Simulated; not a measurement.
Level of theory: DFT PBE, scalar-relativistic, plane waves, PAW, and for the lanthanide a 4f-in-core norm-conserving potential. All cells share a 770 eV cutoff and Γ-centred k meshes spaced about 0.3 Å⁻¹ or finer (0.25 for metals, 2π included). No spin polarisation in the final relaxations.

All energies are static (0 K, no zero-point motion). All come from trial cells, and lower structures may exist.

Problem. Which of these relaxed structures of ErB4 is the lowest in energy?
1.

```
CELL_PARAMETERS angstrom
4.47078 0.00000 0.00000
-2.23539 3.87180 0.00000
0.00000 0.00000 3.30162
ATOMIC_POSITIONS crystal
Er 0.00000 0.00000 0.50000
B 0.54572 0.09143 0.00000
B 0.90857 0.45428 0.00000
B 0.54572 0.45428 0.00000
B 0.33333 0.66667 0.00000
```

2.

```
CELL_PARAMETERS angstrom
-1.66831 1.66831 3.99131
1.66831 -1.66831 3.99131
1.66831 1.66831 -3.99131
ATOMIC_POSITIONS crystal
Er 0.50000 0.50000 0.00000
B 0.25000 0.75000 0.50000
B 0.13526 0.13526 0.00000
B 0.86474 0.86474 0.00000
B 0.75000 0.25000 0.50000
```

3.

```
CELL_PARAMETERS angstrom
4.06341 0.00000 0.00000
0.00000 4.06341 0.00000
0.00000 0.00000 3.36266
ATOMIC_POSITIONS crystal
Er 0.50000 0.50000 0.00000
B 0.70309 0.00000 0.50000
B 0.29691 0.00000 0.50000
B 0.00000 0.70309 0.50000
B 0.00000 0.29691 0.50000
```

Solution. 1. It has space group P-6m2 (No. 187); the next, 3, with space group P4/mmm (No. 123), lies 27 meV/atom higher. Counting B atoms around Er (those within 1.25 times the shortest such distance or 1.15 times the sum of covalent radii, 1.27 where that leaves under three; a plus sign parts nearer from farther groups), the lowest has Er 12+6 and the next has Er 16. The lowest and the next both hold B–B nets.

With atoms moved at random, P4/mmm (by 78 meV/atom) fell into a lower structure. Without a clear test, and held by symmetry: P-6m2 and I4/mmm. The part of the Crystallography Open Database at hand lists ErB4 in space group No. 127, which no cell shown has. Some candidate types were left out of the draw beforehand, so a known form may be missing.

The lanthanide is trivalent by construction, without f bands, f moments or other valences.

Cost: 6 of the runs behind this (inputs of 5 to 10 atoms; 3 unconverged or failed) lasted 20 s to 1.7 min of wall time each (median 56 s), on one thread of Intel Xeon 6975P-C (Granite Rapids). Launch command: `dft run input.yaml --threads 1 --pin off --max-ram 2816MiB --backend cpu --events-out ev --progress --plain --runs-dir out`. The hosts were shared, so the times are rough. The program was a development build.
